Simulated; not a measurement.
All numbers below come from DFT PBE, scalar-relativistic, plane waves, PAW. All cells share a 420 eV cutoff and Γ-centred k meshes spaced at most about 0.3 Å⁻¹ (about 0.25 or finer for metals, 2π included). No spin polarisation.

Temperature and zero-point effects are left out.

Task: Order these relaxed structures of B4PdRu2 by energy, lowest first, with the energy over the lowest of them.
1. Space group Imm2 (No. 44), orthorhombic, a = 3.090 Å, b = 3.326 Å, c = 12.886 Å. B on its first site is surrounded by 3 B at 1.74–1.83 Å, 2 Pd at 2.29 Å and 4 Ru at 2.44 Å; B on its second site has 3 B at 1.74–1.80 Å, 2 Ru at 2.20 Å and 4 Ru at 2.43 Å; around Ru on its first site lie 7 B at 2.20–2.33 Å, 2 Ru at 2.76 Å and 4 Pd at 2.83 Å; around Pd lie 7 B at 2.21–2.34 Å and 6 Ru at 2.83–2.90 Å; 3 more sites not described.
2. Space group I4/mmm (No. 139), tetragonal, a = 4.950 Å, c = 5.533 Å. Around B lie 2 B at 1.75 Å, 1 Pd at 2.26 Å and 4 Ru at 2.29 Å; around Ru lie 8 B at 2.29 Å, 2 Ru at 2.77 Å and 4 Pd at 2.84 Å; Pd has 4 B at 2.26 Å and 8 Ru at 2.84 Å.

Result: 2 (0 meV/atom), 1 (18 meV/atom). Counting B atoms around Pd and Ru (those within 1.25 times the shortest such distance or 1.15 times the sum of covalent radii; a slash parts the counts of unlike sites): cell 2 has Ru 8, Pd 4; cell 1 has Ru 7/12, Pd 7. Cell 2 holds B–B units of three or more atoms (shortest 1.75 Å); cell 1 holds B–B chains (shortest 1.74 Å). Both come from invented guesses. The lowest form computed isn't among them: it has space group P3m1 (No. 156), 10.0 Å³/atom and lies 65 meV/atom below the best shown.

The k mesh leaves some 4 meV/atom of noise in the energy of each metallic cell. Cells relaxed within their symmetry can be saddle points. Some types were kept out of the candidates beforehand, so the set may lack a known form.
